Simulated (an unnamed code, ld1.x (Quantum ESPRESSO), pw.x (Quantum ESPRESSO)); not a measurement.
**Sm: does the PAW potential hold in the solid?**

samarium (Sm), PAW, made with ld1.x (Quantum ESPRESSO) 7.5 (LDA (PW92), scalar-relativistic). Core [Kr] 4d10, reference 4f6 5s2 5p6 5d0 6s2 6p0. Waves: 5s (bound): rcut 1.80, rcutus 1.95 bohr; 6s (bound): rcut 1.80, rcutus 1.95 bohr; 5p (bound): rcut 2.25, rcutus 2.90 bohr; 6p (bound, empty): rcut 2.25, rcutus 2.90 bohr; 5d (bound, empty): rcut 1.95, rcutus 2.55 bohr; 5d channel at 1.65 Ry: rcut 1.95, rcutus 2.55 bohr; 4f (bound): rcut 1.15, rcutus 1.55 bohr; 4f channel at 0.75 Ry: rcut 1.15, rcutus 1.55 bohr. Local part: all-electron potential smoothed inside 2.70 bohr (lloc = -2). Core correction: Bessel-smoothed model core inside 0.95 bohr. Augmentation charge: BESSEL, radius 1.00 bohr.

Atomic tests: cutoffs needed: 55 Ry and 90 Ry (the cutoffs (Ry, on a coarse ladder) from which the occupation-weighted sum of valence levels, in a spherical-Bessel basis at the reference potential, stays within 10 and 1 mRy of its value at 400 Ry); ghost test: no extra level below or beside the all-electron valence levels (s, p, d, f tested) (spherical-Bessel basis up to 400 Ry, 20 bohr box); configuration tests: test run stopped at test 3 of 9 (negative rho).

Crystal test: sc Sm in pw.x 7.5, no spin, 13³ k-points, Fermi–Dirac smearing 0.01 Ry, cutoffs 110/880 Ry. The lattice is a test structure that the element need not adopt, and mesh and smearing are coarse. Spin polarisation and strong correlation are left out, which matters for this element.

pw.x input:

```
&control
  calculation='scf', prefix='x', pseudo_dir='./', outdir='./tmp', tstress=.true., disk_io='none'
/
&system
  ibrav=0, nat=1, ntyp=1, ecutwfc=110, ecutrho=880, nbnd=16,
  occupations='smearing', smearing='fd', degauss=0.01
/
&electrons
  conv_thr=1e-09, mixing_beta=0.4, electron_maxstep=70
/
ATOMIC_SPECIES
Sm 1.0 Sm.UPF
CELL_PARAMETERS angstrom
  2.50468455 0.00000000 0.00000000
  0.00000000 2.50468455 0.00000000
  0.00000000 0.00000000 2.50468455
ATOMIC_POSITIONS crystal
Sm 0.0000 0.0000 0.0000
K_POINTS automatic
13 13 13 0 0 0
```

```bash
pw.x < Sm.scf.in > Sm.scf.out
```

**Question.** How does the run end?

**Answer.** Failed: no self-consistency to 1e-9 Ry within 70 iterations. The largest radius (2.90 bohr) exceeds half the bond length (2.37 bohr), so the spheres overlap, which is one possible source of error among others. Atomic configuration tests: test run stopped at test 3 of 9 (negative rho). The log shows:

```
     scf convergence threshold =      1.0E-09
     Exchange-correlation= SLA  PW   NOGX NOGC
     number of k points=    84  Fermi-Dirac smearing, width (Ry)=  0.0100
     iteration #  1     ecut=   110.00 Ry     beta= 0.40
     negative rho (up, down):  2.761E-01 0.000E+00
     total energy              =    -587.52667336 Ry
     estimated scf accuracy    <      40.26339323 Ry
     iteration #  2     ecut=   110.00 Ry     beta= 0.40
     negative rho (up, down):  2.674E-01 0.000E+00
     total energy              =    -565.52857151 Ry
     estimated scf accuracy    <     684.85269537 Ry
     iteration #  3     ecut=   110.00 Ry     beta= 0.40
     negative rho (up, down):  9.293E-02 0.000E+00
     total energy              =    -588.90902966 Ry
     estimated scf accuracy    <      11.48965170 Ry
     iteration #  4     ecut=   110.00 Ry     beta= 0.40
     negative rho (up, down):  1.949E-02 0.000E+00
     total energy              =    -589.27202632 Ry
     estimated scf accuracy    <       1.94609731 Ry
     [... 62 iterations left out ...]
     iteration # 67     ecut=   110.00 Ry     beta= 0.40
     negative rho (up, down):  1.701E-02 0.000E+00
     total energy              =    -589.77049559 Ry
     estimated scf accuracy    <       0.15381265 Ry
     iteration # 68     ecut=   110.00 Ry     beta= 0.40
     negative rho (up, down):  7.321E-03 0.000E+00
     total energy              =    -589.76811087 Ry
     estimated scf accuracy    <       0.12373927 Ry
     iteration # 69     ecut=   110.00 Ry     beta= 0.40
     negative rho (up, down):  2.635E-02 0.000E+00
     total energy              =    -589.76929470 Ry
     estimated scf accuracy    <       0.11056018 Ry
     iteration # 70     ecut=   110.00 Ry     beta= 0.40
     negative rho (up, down):  5.153E-02 0.000E+00
     total energy              =    -589.77860033 Ry
     estimated scf accuracy    <       0.10154938 Ry
     convergence NOT achieved after  70 iterations: stopping
     Message from routine punch:
     Nothing written, as per user request (disk_io='none')
```
